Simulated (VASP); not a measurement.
# VN in VASP: further runs

One slab, VN, is run at these levels: PBE; tasks: work function.

Everything below comes from runs of VASP 6.6.1. Logs are shortened: lines on timing, memory, paths and dates and some standing lists are left out, and cuts for length are marked.

## 1. The structure

The cell holds a slab with vacuum, 8 atoms: a = 2.912 Å, b = 2.912 Å, c = 20.178 Å, α = 90.00°, β = 90.00°, γ = 90.00°.

The cell was built by a generator and needn't be a form met in nature.

## 2. Work function, PBE

File INCAR:

```
  PREC = Accurate
  ENCUT = 520
  EDIFF = 1E-6
  ISMEAR = 1
  SIGMA = 0.1
  LREAL = False
  LASPH = True
  NELM = 150
  ALGO = Fast
  ISIF = 2
  LWAVE = False
  LCHARG = True
  LDIPOL = True
  IDIPOL = 3
  DIPOL = 0.5 0.5 0.500
  GGA = PE
  LVHAR = True
  LVACPOTAV = True
  KPAR = 2
```

File KPOINTS:

```
regular mesh
0
Gamma
  13 13 1
```

File POSCAR:

```
VN                                      
1.0
    2.9124880100      0.0000000000      0.0000000000
    0.0000000000      2.9124880100      0.0000000000
    0.0000000000      0.0000000000     20.1783200000
  V               N             
     4     4
Direct
     0.0000000000000000    0.0000000000000000    0.3533221838436200
     0.5000000000000000    0.5000000000000000    0.4444405341588184
     0.0000000000000000    0.0000000000000000    0.5555594658411818
     0.5000000000000000    0.5000000000000000    0.6466778161563799
     0.5000000000000000    0.5000000000000000    0.3401081026308629
     0.0000000000000000    0.0000000000000000    0.4492262727035429
     0.5000000000000000    0.5000000000000000    0.5507737272964570
     0.0000000000000000    0.0000000000000000    0.6598918973691371
```

Potentials or basis: VASP PAW PBE potentials, release 64 (V_sv, N).

Command:

```sh
cat potpaw_PBE.64/V_sv/POTCAR potpaw_PBE.64/N/POTCAR > POTCAR
mpirun -np 2 vasp_std > vasp.out
```

OUTCAR:

```text
PREC = Accurate
   ENCUT = 520
   EDIFF = 1E-6
   ISMEAR = 1
   LREAL = False
   LASPH = True
   NELM = 150
   ISIF = 2
   GGA = PE

 ion  position               nearest neighbor table
   1  0.000  0.000  0.353-   6 1.94   5 2.08   5 2.08   5 2.08   5 2.08   2 2.76   2 2.76   2 2.76
                             2 2.76
   2  0.500  0.500  0.444-   6 2.06   6 2.06   6 2.06   6 2.06   5 2.11   7 2.15   1 2.76   1 2.76
                             1 2.76   1 2.76
   3  0.000  0.000  0.556-   7 2.06   7 2.06   7 2.06   7 2.06   8 2.11   6 2.15   4 2.76   4 2.76
                             4 2.76   4 2.76
   4  0.500  0.500  0.647-   7 1.94   8 2.08   8 2.08   8 2.08   8 2.08   3 2.76   3 2.76   3 2.76
                             3 2.76
   5  0.500  0.500  0.340-   1 2.08   1 2.08   1 2.08   1 2.08   2 2.11
   6  0.000  0.000  0.449-   1 1.94   2 2.06   2 2.06   2 2.06   2 2.06   3 2.15
   7  0.500  0.500  0.551-   4 1.94   3 2.06   3 2.06   3 2.06   3 2.06   2 2.15
   8  0.000  0.000  0.660-   4 2.08   4 2.08   4 2.08   4 2.08   3 2.11

  LATTYP: Found a simple tetragonal cell.
 ALAT       =     2.9124880100
 C/A-ratio  =     6.9282070624

  Lattice vectors:

 A1 = (   2.9124880100,   0.0000000000,   0.0000000000)
 A2 = (   0.0000000000,   2.9124880100,   0.0000000000)
 A3 = (   0.0000000000,   0.0000000000,  20.1783200000)

Analysis of symmetry for initial positions (statically):
=====================================================================
 Subroutine PRICEL returns:
 Original cell was already a primitive cell.

 Routine SETGRP: Setting up the symmetry group for a
 simple tetragonal supercell.

 Subroutine GETGRP returns: Found 16 space group operations
 (whereof  8 operations were pure point group operations)
 out of a pool of 16 trial point group operations.

The static configuration has the point symmetry C_4v.
 The point group associated with its full space group is D_4h.

Analysis of symmetry for dynamics (positions and initial velocities):
=====================================================================
 Subroutine PRICEL returns:
 Original cell was already a primitive cell.

 Routine SETGRP: Setting up the symmetry group for a
 simple tetragonal supercell.

 Subroutine GETGRP returns: Found 16 space group operations
 (whereof  8 operations were pure point group operations)
 out of a pool of 16 trial point group operations.

The dynamic configuration has the point symmetry C_4v.
 The point group associated with its full space group is D_4h.

 Subroutine INISYM returns: Found 16 space group operations
 (whereof  8 operations are pure point group operations),
 and found     1 'primitive' translations

----------------------------------------------------------------------------------------

                                     Primitive cell

  volume of cell :     171.1643

  direct lattice vectors                    reciprocal lattice vectors
     2.912488010  0.000000000  0.000000000     0.343349053  0.000000000  0.000000000
     0.000000000  2.912488010  0.000000000     0.000000000  0.343349053  0.000000000
     0.000000000  0.000000000 20.178320000     0.000000000  0.000000000  0.049558140

  length of vectors
     2.912488010  2.912488010 20.178320000     0.343349053  0.343349053  0.049558140

  position of ions in fractional coordinates (direct lattice)
     0.000000000  0.000000000  0.353322184
     0.500000000  0.500000000  0.444440534
     0.000000000  0.000000000  0.555559466
     0.500000000  0.500000000  0.646677816
     0.500000000  0.500000000  0.340108103
     0.000000000  0.000000000  0.449226273
     0.500000000  0.500000000  0.550773727
     0.000000000  0.000000000  0.659891897

  ion indices of the primitive-cell ions
   primitive index   ion index
                 1           1
                 2           2
                 3           3
                 4           4
                 5           5
                 6           6
                 7           7
                 8           8

----------------------------------------------------------------------------------------

 KPOINTS: regular mesh

Automatic generation of k-mesh.
 Grid dimensions read from file:
 generate k-points for:   13   13    1

 Generating k-lattice:

  Cartesian coordinates                     Fractional coordinates (reciprocal lattice)
     0.026411466  0.000000000  0.000000000     0.076923077  0.000000000  0.000000000
     0.000000000  0.026411466  0.000000000     0.000000000  0.076923077  0.000000000
     0.000000000  0.000000000  0.049558140     0.000000000  0.000000000  1.000000000

  Length of vectors
     0.026411466  0.026411466  0.049558140

  Shift w.r.t. Gamma in fractional coordinates (k-lattice)
     0.000000000  0.000000000  0.000000000

 Subroutine IBZKPT returns following result:
 ===========================================

 Found     28 irreducible k-points:

 Following reciprocal coordinates:
            Coordinates               Weight
  0.000000  0.000000  0.000000      1.000000
  0.076923  0.000000  0.000000      4.000000
  0.153846  0.000000  0.000000      4.000000
  0.230769  0.000000  0.000000      4.000000
  0.307692  0.000000  0.000000      4.000000
  0.384615  0.000000  0.000000      4.000000
[... 16 lines left out ...]
  0.307692  0.307692  0.000000      4.000000
  0.384615  0.307692  0.000000      8.000000
 [... further k-points ...]
   k-points           NKPTS =     28   k-points in BZ     NKDIM =     28   number of bands    NBANDS=     43
   number of dos      NEDOS =    301   number of ions     NIONS =      8
   total plane-waves  NPLWV =  86400
   dimension x,y,z NGX =    24 NGY =   24 NGZ =  150
   dimension x,y,z NGXF=    48 NGYF=   48 NGZF=  300
   ions per type =               4   4
   NGX,Y,Z   is equivalent  to a cutoff of  13.70, 13.70, 12.36 a.u.
   NGXF,Y,Z  is equivalent  to a cutoff of  27.40, 27.40, 24.72 a.u.
 SYSTEM =  unknown system
   PREC   = accura    normal or accurate (medium, high low for compatibility)
   ISTART =      0    job   : 0-new  1-cont  2-samecut
   ICHARG =      2    charge: 1-file 2-atom 10-const
   ISPIN  =      1    spin polarized calculation?
   LNONCOLLINEAR =      F non collinear calculations
   LSORBIT =      F    spin-orbit coupling
   LASPH  =      T    aspherical Exc in radial PAW
   ENCUT  =  520.0 eV  38.22 Ry    6.18 a.u.   5.42  5.42 37.52*2*pi/ulx,y,z
   NELM   =    150;   NELMIN=  2; NELMDL= -5     # of ELM steps
   EDIFF  = 0.1E-05   stopping-criterion for ELM
   LREAL  =      F    real-space projection
   EDIFFG = 0.1E-04   stopping-criterion for IOM
   NSW    =      0    number of steps for IOM
   IBRION =     -1    ionic relax: 0-MD 1-quasi-New 2-CG
   NFREE  =      0    steps in history (QN), initial steepest desc. (CG)
   ISIF   =      2    stress and relaxation
   ISYM   =      2    0-nonsym 1-usesym 2-fastsym
   POTIM  = 0.5000    time-step for ionic-motion
   TEBEG  =    0.0;   TEEND  =   0.0 temperature during run
   PSTRESS=    0.0 pullay stress
   NELECT =      72.0000    total number of electrons
   NUPDOWN=      -1.0000    fix difference up-down
   EMIN   =  10.00;   EMAX   =-10.00  energy-range for DOS
   EFERMI =   0.00;   METHOD = LEGACY
   ISMEAR =     1;   SIGMA  =   0.10  broadening in eV -4-tet -1-fermi 0-gaus
   EFERMI_NEDOS =   21; number of points for ismear=-14 and -15
   IALGO  =     68    algorithm
   IMIX   =      4    mixing-type and parameters
     AMIX     =   0.40;   BMIX     =  1.00
     AMIX_MAG =   1.60;   BMIX_MAG =  1.00
  volume/ion in A,a.u.               =      21.40       144.38
  Fermi-wavevector in a.u.,A,eV,Ry     =   1.226633  2.318000 20.471706  1.504628
  Thomas-Fermi vector in A             =   2.361626
   LORBIT       =      0    0 simple, 1 ext, 2 COOP (PROOUT), +10 PAW based schemes
   GGA     = PE    functional components
   LHFCALC =     F    Hartree Fock is set to
   AEXX    =    0.0000 exact exchange contribution
   IVDW    =     0    specifies the selected vdW correction
   LEPSILON=     F    determine dielectric tensor
   LRPA    =     F    only Hartree local field effects (RPA)
 non-spin polarized calculation
 RMM-DIIS sequential band-by-band and
 Methfessel and Paxton  Order N= 1 SIGMA  =   0.10
  energy-cutoff  :      520.00
  volume of cell :      171.16
 maximum number of plane-waves:      4651
 NGX is ok and might be reduce to    24
   NGX = 11   NGY = 11   NGZ = 75

 dipolmoment           0.000000      0.000000      0.000000 electrons x Angstroem

 number of electron      72.0000006 magnetization

 dipolmoment           0.000000      0.000000     -0.000000 electrons x Angstroem

 Free energy of the ion-electron system (eV)
  ---------------------------------------------------
  ext. energy  EPLUGINS =         0.00000000
  ---------------------------------------------------
  free energy    TOTEN  =       -76.50922951 eV

  energy without entropy =      -76.51358993  energy(sigma->0) =      -76.51068298

 E-fermi :   2.5428     XC(G=0):  -6.4293

 val. band max:        2.4877051310   @ k =   0.4615   0.0769   0.0000
 cond. band min:       2.5583448317   @ k =   0.2308   0.0000   0.0000
 fundamental gap:      0.0706397007
 Fermi energy:         2.5427503807

 k-point     1 :       0.0000    0.0000    0.0000
  band No.  band energies     occupation
      1     -62.7209      2.00000
      2     -62.7055      2.00000
      3     -62.6270      2.00000
      4     -62.6143      2.00000
      5     -36.6654      2.00000
      6     -36.6038      2.00000
[... 35 lines left out ...]
     42       2.6669     -0.07083
     43       2.6671     -0.07081

 k-point     2 :       0.0769    0.0000    0.0000
  band No.  band energies     occupation
      1     -62.7179      2.00000
      2     -62.7030      2.00000
      3     -62.6267      2.00000
      4     -62.6144      2.00000
      5     -36.6626      2.00000
      6     -36.6200      2.00000
[... 1004 lines left out ...]
 k-point    24 :       0.3846    0.3077    0.0000
  band No.  band energies     occupation
      1     -62.6411      2.00000
      2     -62.6371      2.00000
      3     -62.6201      2.00000
      4     -62.6184      2.00000
      5     -36.7687      2.00000
      6     -36.7625      2.00000
[... 35 lines left out ...]
     42       3.9059     -0.00000
     43       4.2340     -0.00000

 [... further k-points ...]

------------------------ aborting loop because EDIFF is reached ----------------------------------------

  FORCE on cell =-STRESS in cart. coord.  units (eV):
  Direction    XX          YY          ZZ          XY          YZ          ZX
  --------------------------------------------------------------------------------------
  -------------------------------------------------------------------------------------
  Total       -7.7623962     -7.7623962     -0.0175860      0.0000000      0.0000000      0.0000000
  in kB      -72.6596149    -72.6596149     -0.1646130      0.0000000      0.0000000      0.0000000
  external PRESSURE =     -48.4946142 kB  Pullay stress =       0.0000000 kB

 VOLUME and BASIS-vectors are now :
 -----------------------------------------------------------------------------
  energy-cutoff  :      520.00
  volume of cell :      171.16
      direct lattice vectors                 reciprocal lattice vectors
     2.912488010  0.000000000  0.000000000     0.343349053  0.000000000  0.000000000
     0.000000000  2.912488010  0.000000000     0.000000000  0.343349053  0.000000000
     0.000000000  0.000000000 20.178320000     0.000000000  0.000000000  0.049558140

 POSITION                                       TOTAL-FORCE (eV/Angst)
 -----------------------------------------------------------------------------------
      0.00000      0.00000      7.12945        -0.000000     -0.000000     -0.005950
      1.45624      1.45624      8.96806        -0.000000      0.000000     -0.007863
      0.00000      0.00000     11.21026        -0.000000     -0.000000      0.007863
      1.45624      1.45624     13.04887         0.000000      0.000000      0.005950
      1.45624      1.45624      6.86281        -0.000000      0.000000     -0.000433
      0.00000      0.00000      9.06463        -0.000000     -0.000000     -0.000196
      1.45624      1.45624     11.11369         0.000000      0.000000      0.000196
      0.00000      0.00000     13.31551        -0.000000     -0.000000      0.000433
 -----------------------------------------------------------------------------------
    total drift:                                0.000000     -0.000000      0.000000

  FREE ENERGIE OF THE ION-ELECTRON SYSTEM (eV)
  ---------------------------------------------------
  free  energy   TOTEN  =       -76.5092295094 eV

  energy  without entropy=      -76.5135899308  energy(sigma->0) =      -76.51068298

 vacuum level on the upper side and lower side of the slab         6.390         6.390
```

Wall time 2.4 min (2 MPI ranks of AMD EPYC 9R45 (Zen 5), shared host); peak memory 0.34 GiB.

What came out:

```yaml
Free_energy: -76.5092 eV
Largest_force: 0.008 eV/Å
Band_gap_on_the_k_mesh: none (metal or under the smearing width)
Work_function_of_the_upper_face: 3.85 eV
Work_function_of_the_lower_face: 3.85 eV
```

Forces in eV/Å, atoms in the order of the input:
```
V    0.000  0.000 -0.006
V    0.000  0.000 -0.008
V    0.000  0.000  0.008
V    0.000  0.000  0.006
N    0.000  0.000  0.000
N    0.000  0.000  0.000
N    0.000  0.000  0.000
N    0.000  0.000  0.000
```

Caveat: the run has no spin polarisation. With open d or f shells a metallic result of PBE can be an artefact of self-interaction; +U or a hybrid may open a gap.

## 3. Work function, PBE

Changes to INCAR since step 2:

```diff
@@ -3,4 +3,4 @@
   EDIFF = 1E-6
-  ISMEAR = 1
-  SIGMA = 0.1
+  ISMEAR = 0
+  SIGMA = 0.6
   LREAL = False
```

KPOINTS is that of step 2.

POSCAR is that of step 2.

Potentials or basis: VASP PAW PBE potentials, release 64 (V_sv, N).

Command:

```sh
cat potpaw_PBE.64/V_sv/POTCAR potpaw_PBE.64/N/POTCAR > POTCAR
mpirun -np 2 vasp_std > vasp.out
```

OUTCAR:

```text
PREC = Accurate
   ENCUT = 520
   EDIFF = 1E-6
   ISMEAR = 0
   LREAL = False
   LASPH = True
   NELM = 150
   ISIF = 2
   GGA = PE

 ion  position               nearest neighbor table
   1  0.000  0.000  0.353-   6 1.94   5 2.08   5 2.08   5 2.08   5 2.08   2 2.76   2 2.76   2 2.76
                             2 2.76
   2  0.500  0.500  0.444-   6 2.06   6 2.06   6 2.06   6 2.06   5 2.11   7 2.15   1 2.76   1 2.76
                             1 2.76   1 2.76
   3  0.000  0.000  0.556-   7 2.06   7 2.06   7 2.06   7 2.06   8 2.11   6 2.15   4 2.76   4 2.76
                             4 2.76   4 2.76
   4  0.500  0.500  0.647-   7 1.94   8 2.08   8 2.08   8 2.08   8 2.08   3 2.76   3 2.76   3 2.76
                             3 2.76
   5  0.500  0.500  0.340-   1 2.08   1 2.08   1 2.08   1 2.08   2 2.11
   6  0.000  0.000  0.449-   1 1.94   2 2.06   2 2.06   2 2.06   2 2.06   3 2.15
   7  0.500  0.500  0.551-   4 1.94   3 2.06   3 2.06   3 2.06   3 2.06   2 2.15
   8  0.000  0.000  0.660-   4 2.08   4 2.08   4 2.08   4 2.08   3 2.11

  LATTYP: Found a simple tetragonal cell.
 ALAT       =     2.9124880100
 C/A-ratio  =     6.9282070624

  Lattice vectors:

 A1 = (   2.9124880100,   0.0000000000,   0.0000000000)
[... 209 lines left out ...]
      3     -62.5676      2.00000
      4     -62.5475      2.00000
      5     -36.6138      2.00000
      6     -36.5654      2.00000
[... 1093 lines left out ...]
     42       3.9573      0.00081
     43       4.2865      0.00004

 [... further k-points ...]

------------------------ aborting loop because EDIFF is reached ----------------------------------------

  FORCE on cell =-STRESS in cart. coord.  units (eV):
  Direction    XX          YY          ZZ          XY          YZ          ZX
  --------------------------------------------------------------------------------------
  -------------------------------------------------------------------------------------
  Total       -6.5712375     -6.5712375      0.2529593      0.0000000      0.0000000     -0.0000000
  in kB      -61.5098194    -61.5098194      2.3678158      0.0000000      0.0000000     -0.0000000
  external PRESSURE =     -40.2172743 kB  Pullay stress =       0.0000000 kB

 VOLUME and BASIS-vectors are now :
 -----------------------------------------------------------------------------
  energy-cutoff  :      520.00
  volume of cell :      171.16
      direct lattice vectors                 reciprocal lattice vectors
     2.912488010  0.000000000  0.000000000     0.343349053  0.000000000  0.000000000
     0.000000000  2.912488010  0.000000000     0.000000000  0.343349053  0.000000000
     0.000000000  0.000000000 20.178320000     0.000000000  0.000000000  0.049558140

 POSITION                                       TOTAL-FORCE (eV/Angst)
 -----------------------------------------------------------------------------------
      0.00000      0.00000      7.12945         0.000000     -0.000000     -0.194988
      1.45624      1.45624      8.96806         0.000000      0.000000     -0.014647
      0.00000      0.00000     11.21026         0.000000     -0.000000      0.014647
      1.45624      1.45624     13.04887         0.000000      0.000000      0.194988
      1.45624      1.45624      6.86281        -0.000000     -0.000000      0.128158
      0.00000      0.00000      9.06463         0.000000     -0.000000      0.017350
      1.45624      1.45624     11.11369         0.000000     -0.000000     -0.017350
      0.00000      0.00000     13.31551         0.000000     -0.000000     -0.128158
 -----------------------------------------------------------------------------------
    total drift:                                0.000000     -0.000000      0.000000

  FREE ENERGIE OF THE ION-ELECTRON SYSTEM (eV)
  ---------------------------------------------------
  free  energy   TOTEN  =       -77.0643096862 eV

  energy  without entropy=      -75.9448647156  energy(sigma->0) =      -76.50458720

 vacuum level on the upper side and lower side of the slab         6.378         6.378
```

stdout:

```text
POSCAR found type information on POSCAR V N
 POSCAR found :  2 types and       8 ions
 scaLAPACK will be used
 LDA part: xc-table for (Slater+PW92), standard interpolation
 POSCAR, INCAR and KPOINTS ok, starting setup
 FFT: planning ... GRIDC
[... 32 lines left out ...]
|     the parameter NBANDS in file INCAR to ensure that the highest band      |
|     is unoccupied at all k-points. It is always recommended to include      |
|     a few unoccupied bands to accelerate the convergence of                 |
|     molecular-dynamics runs (even for insulators or semiconductors),        |
|     since the presence of unoccupied bands improves wavefunction            |
|     prediction and helps to suppress 'band-crossings'.                      |
|                                                                             |
 -----------------------------------------------------------------------------
```

Wall time 5.1 min (2 MPI ranks of AMD EPYC 9R45 (Zen 5), shared host); peak memory 0.35 GiB.

What came out:

* Free energy: -77.0643 eV
* Largest force: 0.195 eV/Å
* Band gap on the k mesh: none (metal or under the smearing width)
* Work function of the upper face: 3.84 eV
* Work function of the lower face: 3.84 eV

Forces in eV/Å, atoms in the order of the input:
```
V    0.000  0.000 -0.195
V    0.000  0.000 -0.015
V    0.000  0.000  0.015
V    0.000  0.000  0.195
N    0.000  0.000  0.128
N    0.000  0.000  0.017
N    0.000  0.000 -0.017
N    0.000  0.000 -0.128
```

Caveat: the run has no spin polarisation.
